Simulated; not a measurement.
What a trial cell of SnPt relaxes into

All numbers below come from DFT PBE, scalar-relativistic, plane waves, PAW. Cutoff 420 eV, Γ-centred k mesh, Gaussian smearing, no spin polarisation in the final step.

The start puts SnPt on the caesium chloride structure type (Pm-3m, No. 221), with Sn in place of Cs, Pt in place of Cl, at a guessed volume.

```
CELL_PARAMETERS angstrom
3.42556 0.00000 0.00000
0.00000 3.42556 0.00000
0.00000 0.00000 3.42556
ATOMIC_POSITIONS crystal
Sn 0.00000 0.00000 0.00000
Pt 0.50000 0.50000 0.50000
```

Cell and atoms relax at zero pressure; the relaxation can't lower the symmetry of the start.

Formation energies are uncorrected and refer to the elements' standard structures at the same level.

Describe the relaxed structure.

It keeps Pm-3m (No. 221). The result has the caesium chloride structure. Conventional cell: a = 3.380 Å. Around Sn lie 8 Pt at 2.93 Å and 6 Sn at 3.38 Å; Pt is coordinated by 8 Sn at 2.93 Å and 6 Pt at 3.38 Å.

Space group Pm-3m (No. 221). a = 3.380 Å, b = 3.380 Å, c = 3.380 Å, α = 90.00°, β = 90.00°, γ = 90.00°
```csv
atom,site,symmetry,x,y,z
Sn,1a,m-3m,0.0000,0.0000,0.0000
Pt,1b,m-3m,0.5000,0.5000,0.5000
```

What are its volume, energy, density and gap?

The volume per atom is 19.31 Å³. The density is 13.49 g/cm³. The energy over the elements is -0.21 eV/atom and the gap on the 16×16×16 mesh is 0 eV (a metal).

The final run used a 16×16×16 mesh on its 2-atom cell and 0.10 eV smearing. For metals, differences of a few meV/atom aren't resolved. Spin–orbit coupling is left out. A structure relaxed within its symmetry needn't be a true minimum.

Cost: 2 runs of about 0.74 core-minutes in all, on Arm Neoverse V1 (shared hosts).